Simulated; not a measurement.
Structure optimisation: aluminium, A15

Computed with DFT, BLYP, plane waves (420 eV) with PAW, scalar-relativistic. (PAW data from PBE, frozen cores regenerated.)

k-point mesh 5×5×5, Fermi-Dirac smearing 0.1 eV, no spin polarisation. Cell and atoms relax.

Starting structure:

```yaml
crystal:
  lattice:
    - [5.1021510852, 0.0, 0.0]
    - [0.0, 5.1021510852, 0.0]
    - [0.0, 0.0, 5.1021510852]
  atoms:
    - { symbol: Al, position: [0.0, 0.0, 0.0] }
    - { symbol: Al, position: [0.5, 0.5, 0.5] }
    - { symbol: Al, position: [0.25, 0.0, 0.5] }
    - { symbol: Al, position: [0.75, 0.0, 0.5] }
    - { symbol: Al, position: [0.5, 0.25, 0.0] }
    - { symbol: Al, position: [0.5, 0.75, 0.0] }
    - { symbol: Al, position: [0.0, 0.5, 0.25] }
    - { symbol: Al, position: [0.0, 0.5, 0.75] }
hamiltonian:
  xc: blyp
  pseudopotentials:
    kind: paw
    paw:
      Al: "pseudopotentials/Al.paw"
basis:
  ecutwfc: 420
  fft_grid_basis: typed
kpoints:
  mp_grid: { grid: [5, 5, 5], shift: [0, 0, 0] }
magnetization:
  spin_polarized: false
scf:
  occupations: { method: fermi_dirac, width: 0.1 }
relax:
  max_steps: 60
  f_tol: 0.01
  cell: {}
```

Q: What cell does the relaxation end in?

A: Pm-3n with a = 5.246 Å; 18.04 Å³ per atom against 16.60 at the start (8.7 %).

Q: How much energy does the relaxation gain?

A: 20.8 meV per atom.

The BLYP relaxation behind this (8 atoms in its input) needed 2.6 s of wall time on 4 threads of Arm Neoverse V2, with a peak memory of 0.38 GiB. The command was `dft run input.yaml --threads 4 --pin off --max-ram 8192MiB --backend cpu --events-out ev --progress --plain --runs-dir out`. The host was shared, and the program was a development build.
